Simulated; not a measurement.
# Structures of Zn3As: which is lowest?

Plane-wave DFT with scalar-relativistic PAW potentials, cutoff 420 eV, Γ-centred meshes chosen by cell and gap, Gaussian smearing with energies taken to zero width. Every cell was relaxed (cell and atoms) in a run of its own, within the symmetry of its start. Functional: PBE.

Relaxed structures (starts from databases or built by putting these elements on another compound's sites):
A. P6_3/mcm, 8 atoms in the computed cell, a = 4.770 Å, c = 7.757 Å; sites (symmetry × multiplicity) Zn m2m × 6, As -3.m × 2; start: built
B. Pm-3m, 4 atoms in the computed cell, a = 4.057 Å; sites (symmetry × multiplicity) Zn 4/mm.m × 3, As m-3m × 1; start: built

Q: Rank them by energy. Could pressure change the order?

A:
```tsv
structure	group	E − E(lowest) (meV/atom)	V (Å³/atom)	gap on mesh (eV)
A	P6_3/mcm	0.0	19.10	0.00
B	Pm-3m	42	16.70	0.00
```

A is lowest, 42 meV/atom under B. B is denser by 2.40 Å³/atom, so pressure favours it: ΔE/ΔV, with ΔE in eV and 1 eV/Å³ = 160.2 GPa, gives about 2.8 GPa for equal enthalpy if both cells were rigid, a rough figure since the two compress differently. Other structures may lie lower than all of these, and vibrations aren't counted.

Run times: of two timed runs behind this (PBE cell relaxation; inputs of 4 to 8 atoms), the shorter took 20 s of wall time and the longer 6.1 min, on one thread of Arm Neoverse V2 or Intel Xeon 6975P-C (Granite Rapids). The hosts were shared with other jobs. The program was a development build.
